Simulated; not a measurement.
Computed with an electronic-structure code, DFT PBE, scalar-relativistic, plane waves, PAW. Settings: cutoff 420 eV, Γ-centred meshes spaced at most about 0.3 Å⁻¹, and about 0.25 Å⁻¹ or finer for metals (2π included), Gaussian smearing. Cells run with spin keep no moment; the others have no spin polarisation.

Each guess is relaxed in cell and atoms at zero pressure, on a coarse mesh first where it starts far from rest and then on a converged one. The steps can't lower the symmetry of the start, but it can rise. Energies are static (0 K, no zero-point motion).

Two unrelaxed guesses for Sc2GaAs3:

A.

```
CELL_PARAMETERS angstrom
5.82331 0.00000 0.00000
-2.91165 5.04313 0.00000
0.00000 0.00000 4.46851
ATOMIC_POSITIONS crystal
Sc 0.33333 0.66667 0.00000
Sc 0.66667 0.33333 0.00000
Ga 0.00000 0.00000 0.00000
As 0.50000 0.00000 0.50000
As 0.50000 0.50000 0.50000
As 0.00000 0.50000 0.50000
```

B.

```
CELL_PARAMETERS angstrom
4.33365 0.00000 0.00000
-2.16682 3.75305 0.00000
0.00000 0.00000 8.35643
ATOMIC_POSITIONS crystal
Sc 0.66667 0.33333 0.50000
Sc 0.33333 0.66667 0.50000
Ga 0.00000 0.00000 0.00000
As 0.33333 0.66667 0.13876
As 0.33333 0.66667 0.86124
As 0.66667 0.33333 0.00000
```

Problem. Which guess leads to the lower structure, and by how much?

Solution. A ends lower, by 1.24 eV/atom. A: P6/mmm at 21.9 Å³/atom → P6/mmm at 22.0 Å³/atom; B: P-6m2 at 22.7 Å³/atom → P-6m2 at 26.7 Å³/atom. Counting As atoms around Ga and Sc (those within 1.25 times the shortest such distance or 1.15 times the sum of covalent radii, 1.27 where that leaves under three; the shortest distance is added where it exceeds 1.18 times the sum of covalent radii; a slash parts the counts of unlike sites), the end of A has Sc 6, Ga 12 from 3.7 Å and the end of B has Sc 2/8 from 3.6 Å, Ga 9 from 2.9 Å. The end of B holds As–As pairs (shortest 2.36 Å); in the end of A the shortest As–As distance is 3.06 Å. End of A. Conventional cell: a = 6.111 Å, c = 4.083 Å. Sc is surrounded by 6 As at 2.70 Å, 3 Ga at 3.53 Å and 3 Sc at 3.53 Å; around Ga lie 6 Sc at 3.53 Å and 12 As at 3.67 Å; As has 4 Sc at 2.70 Å, 4 As at 3.06 Å and 4 Ga at 3.67 Å. End of B. Conventional cell: a = 5.047 Å, c = 7.257 Å. Around Sc on its first site lie 3 Sc at 2.91 Å and 8 As at 3.63–3.81 Å; Ga has 3 As at 2.91 Å and 6 As at 3.14 Å; As on a site of symmetry 3m has 1 As at 2.36 Å, 1 Sc at 2.45 Å, 3 As at 3.14 Å and 3 Ga at 3.14 Å; 2 more sites not described.

Ends held by symmetry can be saddle points. Neither end is the lowest form computed: that has Sc and Ga ordered on rock salt sites, space group I4/mmm (No. 139) and lies 243 meV/atom below the better end. Some structure types and database cells were kept out of the candidates from the start, so a known form may be missing.
